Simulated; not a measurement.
Theory: DFT PBE, scalar-relativistic, plane waves, PAW. Settings: cutoff 420 eV, Γ-centred meshes spaced at most about 0.3 Å⁻¹, and about 0.25 Å⁻¹ or finer for metals (2π included), Gaussian smearing. No spin polarisation.

All energies are static (0 K, no zero-point motion).

Two forms of GaB3Sb4 were relaxed alike.

1.

```
Ga B Sb
1.0
     3.84680    0.00000    0.00000
    -1.92340    3.33143    0.00000
     0.00000    0.00000   12.97737
Ga B Sb
1 3 4
Direct
  0.00000 0.00000 0.25598
  0.00000 0.00000 0.75032
  0.66667 0.33333 0.98410
  0.66667 0.33333 0.51625
  0.00000 0.00000 0.46020
  0.00000 0.00000 0.92786
  0.66667 0.33333 0.16095
  0.66667 0.33333 0.69415
```

2.

```
Ga B Sb
1.0
     5.51475    0.00000    0.00000
     0.00000    5.51475    0.00000
     0.00000    0.00000    5.51475
Ga B Sb
1 3 4
Cartesian
  2.7574 2.7574 2.7574
  0.0000 0.0000 2.7574
  0.0000 2.7574 0.0000
  2.7574 0.0000 0.0000
  1.2961 1.2961 1.2961
  1.2961 4.2186 4.2186
  4.2186 1.2961 4.2186
  4.2186 4.2186 1.2961
```

Problem. Which form is favoured at zero pressure, and by what margin per atom?

Solution. Cell 1 is lower, by 6 meV/atom. Cell 1 has Ga and B ordered on wurtzite sites, space group P3m1 (No. 156), 20.8 Å³/atom and no gap on its mesh; cell 2 has Ga and B ordered on zinc blende sites, space group P-43m (No. 215), 21.0 Å³/atom and no gap. Counting Sb atoms around B and Ga (those within 1.25 times the shortest such distance or 1.15 times the sum of covalent radii), cell 1 and cell 2 both have Ga 4, B 4. Even the lower one lies +0.37 eV/atom against the reference forms of the elements (uncorrected), so neither is stable at this level. Both come from invented guesses. The lowest form computed isn't among them: it has Ga and B ordered on zinc blende sites, space group I-42m (No. 121), 20.8 Å³/atom and lies 35 meV/atom below the best shown.

The k mesh leaves some 4 meV/atom of noise in the energy of each metallic cell. These runs have no spin–orbit coupling, which can matter for Sb. Cells relaxed within their symmetry can be saddle points. Some candidate types were left out of the draw beforehand, so a known form may be missing.
